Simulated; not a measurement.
Calculated ¹⁷O nuclear quadrupole resonance for Al2Si2O7

Cell: a Materials Project structure (computed, not necessarily an observed phase) whose atoms were relaxed with PBE, the cell held.

Space group C2/c (No. 15); a = 6.8987, b = 7.6520, c = 9.3952 Å, β = 111.47°.

| site | Wyckoff | site symmetry | x | y | z |
| --- | --- | --- | --- | --- | --- |
| Al | 8f | 1 | 0.6771 | 0.0737 | 0.9786 |
| Si | 8f | 1 | 0.2596 | 0.7477 | 0.7042 |
| O9 | 8f | 1 | 0.7934 | 0.9210 | 0.8972 |
| O10 | 8f | 1 | 0.6077 | 0.0876 | 0.6069 |
| O11 | 4e | 2 | 0.5000 | 0.3166 | 0.2500 |
| O13 | 8f | 1 | 0.7160 | 0.2690 | 0.8656 |

One atom of each set is listed; the run and its k-mesh use a cell of 22 atoms with edges of 5.15, 5.15, 9.40 Å.

Computed with an electronic-structure code: DFT, r2SCAN, plane waves and PAW (field gradients read without the response of the frozen cores, which leaves them typically 4 to 6 % off), scalar-relativistic, 500 eV cutoff, Γ-centred 5×5×3 k-points, Fermi–Dirac smearing 0.02 eV.

¹⁷O: I = 5/2, Q = -25.58 mb (year-2017 value). Static lattice, zero field.

Q: Predict the zero-field ¹⁷O lines of each site.

A: For I = 5/2 and η = 0 the lines are 3|C_Q|/20 and twice that; η pulls their ratio below 2. At large η the states mix, and weaker lines appear at sums of the main ones; lines under 5 % of the strongest are left out.

```tsv
site	atoms	V_zz (10²¹ V/m²)	C_Q (MHz)	η	line frequencies (MHz)
O9	4	7.58	-4.69	0.36	0.797, 1.37
O10	4	-6.42	3.97	0.94	1.01, 1.06, 2.07
O11	2	9.71	-6.01	0.28	0.975, 1.77
O13	4	6.12	-3.78	0.92	0.951, 1.01, 1.96
```

At O9 and O11 V_zz runs parallel to the line that joins its two neighbours (within 8°) in each case.

The largest force is 0.3 eV/Å, so the atoms aren't at the calculated equilibrium and relaxing them would move these values.

The run took 45 s of wall time (45 s of CPU time) and 1.1 GiB at its peak, on 1 thread of Intel Xeon Platinum 8488C (Sapphire Rapids) (x86_64; 16 cores open to the job, memory cap 3.0 GiB, no GPU), a shared host with a load of 0.2 a core.
